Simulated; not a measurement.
# Relaxing strontium (hcp)

Computed with DFT, LDA (PW92), plane waves (420 eV) with PAW, scalar-relativistic. The PAW files were generated under PBE, with cores re-solved for the functional.

k-point mesh 9×9×5, Fermi-Dirac smearing 0.1 eV, no spin polarisation. Cell and atoms relax.

Starting structure:

```yaml
crystal:
  lattice:
    - [4.3025266259, 0.0, 0.0]
    - [-2.1512633129, 3.7260973585, 0.0]
    - [0.0, 0.0, 7.0260259801]
  atoms:
    - { symbol: Sr, position: [0.3333333333, 0.6666666667, 0.25] }
    - { symbol: Sr, position: [0.6666666667, 0.3333333333, 0.75] }
hamiltonian:
  xc: lda
  pseudopotentials:
    kind: paw
    paw:
      Sr: "pseudopotentials/Sr.paw"
basis:
  ecutwfc: 420
  fft_grid_basis: typed
kpoints:
  mp_grid: { grid: [9, 9, 5], shift: [0, 0, 0] }
magnetization:
  spin_polarized: false
scf:
  occupations: { method: fermi_dirac, width: 0.1 }
relax:
  max_steps: 60
  f_tol: 0.01
  cell: {}
output:
  write_density: true
  write_potential: true
  elf: true
  volumetric_format: npy
```

**Question.** The pressure at the start is -1.5 GPa. By how much does the volume change?

**Answer.** From 56.32 to 49.00 Å³ per atom, -13.0 %. The final cell has a = 4.103 Å, c = 6.721 Å (c/a = 1.638).

**Question.** How much energy does the relaxation gain?

**Answer.** 38.2 meV per atom.

Run time: the run behind this (2 atoms in its input) took 8.9 s on 2 threads of Intel Xeon Platinum 8259CL (Skylake/Cascade Lake). The host was shared with other jobs. The program was a development build.
